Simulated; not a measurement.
Cu Kα1 powder pattern (kinematic, no thermal factors).
```csv
2θ (°),relative intensity
13.28,16
25.40,100
26.75,55
28.77,78
37.22,41
40.61,1
44.77,78
46.90,4
48.51,81
52.17,14
52.92,49
54.09,13
59.58,10
61.63,2
62.02,2
68.13,28
71.14,10
72.75,11
73.63,2
76.44,20
77.51,9
79.33,1
82.53,13
85.27,31
87.90,2
88.69,11
```

The pattern is computed from a structure relaxed with DFT PBE, scalar-relativistic, plane waves, PAW. No spin polarisation. Its elements are Al, As, Ga.

Give the structure.

AlGaAs2.
Space group P3m1 (No. 156). a = 4.046 Å, b = 4.046 Å, c = 6.660 Å, α = 90.00°, β = 90.00°, γ = 120.00°
| atom | site | symmetry | x | y | z |
| --- | --- | --- | --- | --- | --- |
| Al | 1c | 3m. | 0.6667 | 0.3333 | 0.4988 |
| Ga | 1b | 3m. | 0.3333 | 0.6667 | 0.0008 |
| As | 1b | 3m. | 0.3333 | 0.6667 | 0.3754 |
| As | 1c | 3m. | 0.6667 | 0.3333 | 0.8731 |

A pattern alone doesn't exclude other cells with like lines; this is the one computed.

The cell was found from a structure generator's guess, not taken from experiment.

Wall time of the runs with 4 atoms in the input, where recorded: PBE cell relaxation, 47 s; PBE single point, 2 min. They ran on one thread of Intel Xeon at 2.7 GHz. Each time covers all that its run computed. The hosts were shared with other jobs. The program was a development build.
